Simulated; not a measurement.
## Bi started on a Mg site in rocksalt MgO, 64 atoms, charge +3

All numbers come from an electronic-structure code (PAW, plane waves, no spin–orbit coupling) at the single k point (¼, ¼, ¼) without its symmetry partners. The atoms were relaxed with PBEsol in a fixed cell; other functionals are single points on those atoms unless said otherwise. The valence top and gap of the host come from its small cell on a dense mesh, with the band extrema sought between the mesh points, lined up by the mean potential, PBEsol gap 4.62 eV, HSE06 gap 6.46 eV. The charge correction uses an assumed dielectric constant of 9.8.

Cell: a = 8.429 Å, b = 8.429 Å, c = 8.429 Å, α = 90.00°, β = 90.00°, γ = 90.00°.

Nearest atoms after relaxation, from the placed atom (for vacancies from the middle of the vacant sites): O at 2.09 Å, O at 2.09 Å, O at 2.09 Å, O at 2.09 Å, O at 2.09 Å, O at 2.09 Å, Mg at 3.09 Å, Mg at 3.09 Å.

Chemical potentials μ are those of reference phases of the elements at zero temperature by the same functional (the usual solids, diamond for C, grey Sn, and the molecules H2, N2, O2, F2, Cl2, Br2 and S8).

```tsv
functional	E(defect) − E(host) − Σ nμ + q·E_VBM (eV)	monopole (eV)	alignment (eV)	formation energy at E_F = VBM (eV)	moment (μB)	wall time, shared host
PBEsol	-0.07	2.23	0.64	2.80	0 (no spin)	15 s on NVIDIA H100 (relaxation)
```

**Question.** Estimate the formation energy and moment that HSE06 gives on these atoms.

**Answer.** 0.32 eV at E_F = VBM (-2.61 eV before the monopole term 2.23 eV and the alignment 0.70 eV), moment 0 (no spin).

**Question.** How does the monopole term follow by hand for this cubic cell?

**Answer.** q²·α·e²/(4πε₀)/(2εL) with the Madelung constant α = 2.837 and e²/4πε₀ = 14.40 eV·Å: 9 × 2.837 × 14.40 / (2 × 9.8 × 8.429) = 2.23 eV.

HSE06 one-electron levels near the gap (the ten most localised at most), from the host's valence top, not corrected for the charge's images:

| level (eV) | spin | filling | atoms sharing it | element of the atom with most weight |
| --- | --- | --- | --- | --- |
| -0.28 | both | 2.00 | 17.6 | O |
| -0.28 | both | 2.00 | 17.7 | O |
| -0.25 | both | 2.00 | 24.0 | spread |
| -0.22 | both | 2.00 | 23.3 | spread |
| -0.22 | both | 2.00 | 23.3 | spread |
| -0.20 | both | 2.00 | 15.0 | O |
| -0.12 | both | 2.00 | 26.2 | spread |
| -0.10 | both | 2.00 | 22.3 | spread |
| -0.10 | both | 2.00 | 22.3 | spread |
| 3.52 | both | 0.00 | 7.6 | Bi |

All elements are taken at their own reference at once; growth conditions shift these energies, within the limits that competing phases set.

One k point and a cell of this size can leave errors of several tenths of an eV in such numbers.
